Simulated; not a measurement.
Elements on the sites of an ideal rock salt lattice, at a guessed lattice constant:

```xyz
16
Lattice="-4.4245 4.4245 0.0000 -4.4245 0.0000 4.4245 0.0000 4.4245 4.4245" Properties=species:S:1:pos:R:3 pbc="T T T"
N    -6.6368    6.6368    6.6368
N    -4.4245    4.4245    6.6368
N    -4.4245    6.6368    4.4245
N    -6.6368    4.4245    4.4245
N    -2.2123    4.4245    4.4245
N    -4.4245    2.2123    4.4245
N    -4.4245    4.4245    2.2123
N    -2.2123    2.2123    2.2123
Al   -2.2123    0.0000    2.2123
Al   -2.2123    4.4245    2.2123
Zr    0.0000    0.0000    0.0000
Zr   -2.2123    2.2123    0.0000
Zr   -2.2123    2.2123    4.4245
Zr   -4.4245    4.4245    4.4245
Hf    0.0000    2.2123    2.2123
Hf   -4.4245    2.2123    2.2123
```

Cell and atoms were relaxed without symmetry on coarser meshes and computed once more. Theory: DFT PBE, scalar-relativistic, plane waves, PAW.

Settings: cutoff 420 eV, Γ-centred mesh 6×6×6 on the computed 16-atom cell, Gaussian smearing of 0.10 eV; no spin polarisation.

The relaxation ran on 3×3×3 k points with a smearing of 0.1 eV, from sites shaken by 0.02 Å.

Q: What does the relaxation give?

A: A volume of 11.66 Å³/atom and no gap on the mesh. It lies 1.37 eV/atom below the elements' standard states (static lattices, no corrections for gases). The atoms leave their sites by 0.11 Å (root mean square) and 0.20 Å at most, and the cell stretches by up to 0.3 % at fixed volume.

```yaml
crystal:
  lattice:
    - [-4.52649, 4.52648, -0.01256]
    - [-4.52569, -0.01176, 4.53448]
    - [0.01178, 4.52570, 4.53449]
  atoms:
    - { symbol: N, position: [0.76406, 0.73512, 0.76467] }
    - { symbol: N, position: [0.26406, 0.76314, 0.73665] }
    - { symbol: N, position: [0.74972, 0.24830, 0.74983] }
    - { symbol: N, position: [0.73344, 0.76533, 0.26686] }
    - { symbol: N, position: [0.23334, 0.26543, 0.76696] }
    - { symbol: N, position: [0.24973, 0.74830, 0.24984] }
    - { symbol: N, position: [0.76408, 0.26314, 0.23664] }
    - { symbol: N, position: [0.26407, 0.23510, 0.26468] }
    - { symbol: Al, position: [0.98845, 0.48626, 0.98777] }
    - { symbol: Al, position: [0.48853, 0.98615, 0.48771] }
    - { symbol: Zr, position: [0.00076, 0.99632, 0.00163] }
    - { symbol: Zr, position: [0.50074, 0.00011, 0.99782] }
    - { symbol: Zr, position: [0.00076, 0.50009, 0.49785] }
    - { symbol: Zr, position: [0.50074, 0.49629, 0.50165] }
    - { symbol: Hf, position: [0.99714, 0.00022, 0.50175] }
    - { symbol: Hf, position: [0.49715, 0.50021, 0.00176] }
```

The final mesh leaves forces up to 0.16 eV/Å and stresses up to 0.2 GPa: the relaxation ran on a coarser mesh, so the cell's shape, its bonds and its energy belong partly to that mesh.

Spin-orbit coupling is left out, which matters for the bands of heavy elements.

Cost: 2 runs of about 10 core-minutes in all (earlier runs that led there not counted), on Intel Xeon Platinum 8259CL (Skylake/Cascade Lake) (shared hosts).